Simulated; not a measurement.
**TaAs2 (CdI2-type structure)**

Computed with an electronic-structure code (plane waves, PAW, 420 eV cutoff): PBE, scalar-relativistic, no spin polarisation, Γ-centred 12×12×6 mesh, 0.05 eV Gaussian smearing; PAW files: the program's generated set soft_2.

```yaml
crystal:
  lattice:
    - [3.33066, 0.00000, 0.00000]
    - [-1.66533, 2.88444, 0.00000]
    - [0.00000, 0.00000, 5.99606]
  atoms:
    - { symbol: Ta, position: [0.00000, 0.00000, 0.00000] }
    - { symbol: As, position: [0.33333, 0.66667, 0.29930] }
    - { symbol: As, position: [0.66667, 0.33333, 0.70070] }
```

The structure was built from a prototype; whether the compound forms in it isn't claimed.

Cell and atoms are those of this level's equilibrium.

Path: Γ–M–K–Γ–A–L–H–A | L–M | H–K, with Γ = (0.000, 0.000, 0.000), M = (0.500, 0.000, 0.000), K = (0.333, 0.333, 0.000), A = (0.000, 0.000, 0.500), L = (0.500, 0.000, 0.500), H = (0.333, 0.333, 0.500) in reciprocal vectors of the calculation's cell.

Is it a metal or an insulator, and if it has a gap, where are the band edges on this path?

A metal: bands cross the Fermi level.

Bands as a text map, energy in eV from the Fermi level (dashes), each leg drawn with the same width:
```
  2.86 | * ***       **   * *   **   *        *       * *                **
  2.57 |    *       *  *   *      ***          *         *             *   
  2.29 |****       *         ********           *        *            *    
  2.00 |          *     *   *                    *   *               *     
  1.71 |  *                          *     *      ******* **       **      
  1.43 |*        *         * ******** *   * *    * **    *  *              
  1.14 | *               *  *        * * *   *  *            *             
  0.86 |  **    *                    *  *     **        *     *            
  0.57 |   **             *           ** ****             **** *           
  0.29 |  * ****          **                 *         *      *****        
  0.00 |**-*----------------**----------------*----------------------------
 -0.29 |  *              * *  *       *               **                   
 -0.57 |    *   *              *               *                           
 -0.86 |  ****          * ***   * ******        *    * ***                 
 -1.14 |**    **********  *  *****     ********  * **  *  ***   ***       *
 -1.43 |   * *   *       *  *    *      ***    *  * * *      ***   **   ** 
 -1.71 |  *              **            *   **   ** * *    ***  *     ***   
 -2.00 |      ***********  *      *     *    *      * *         ***    ****
 -2.29 |   **      **   *                *    *     *          *      *    
 -2.57 |     **   *       *        *      *   **             ** *    *     
 -2.86 |       *** *     *          ** *   ***  *  *  *  ****    ** *      
 -3.14 |                 *                       **    **          *       
 -3.43 |    *  ***  *   *             * *        **    *         ***       
 -3.71 |      *   **   **           ** *             *  **      *   *      
 -4.00 |     *      ** **          *             **   *        *   *****   
 -4.29 |              *  *              **     *** ***        *       *****
 -4.57 |     *        **          *      ****** *  *      ****          ***
 -4.86 |    *        *                                                     
        Γ      M      K      Γ      A      L      H      AL       MH      K
```

With 43 valence electrons in the calculation's cell and no magnetic order, the bands, two electrons each, can't all be full or empty: band theory demands a metal. (Only strong correlation, outside this picture, could make a Mott insulator of it.)

No spin–orbit coupling, a notable omission for heavy elements. Spin polarisation wasn't tried.

Timing: the PBE single point behind this (3 atoms in its input) took 24 s (wall time) on 2 threads of Arm Neoverse V2, with a peak memory of 0.56 GiB. The command was `dft run input.yaml --threads 2 --pin off --max-ram 2662MiB --backend cpu --events-out ev --progress --plain --runs-dir out`. The host was shared, so the time is rough. The program was a development build.
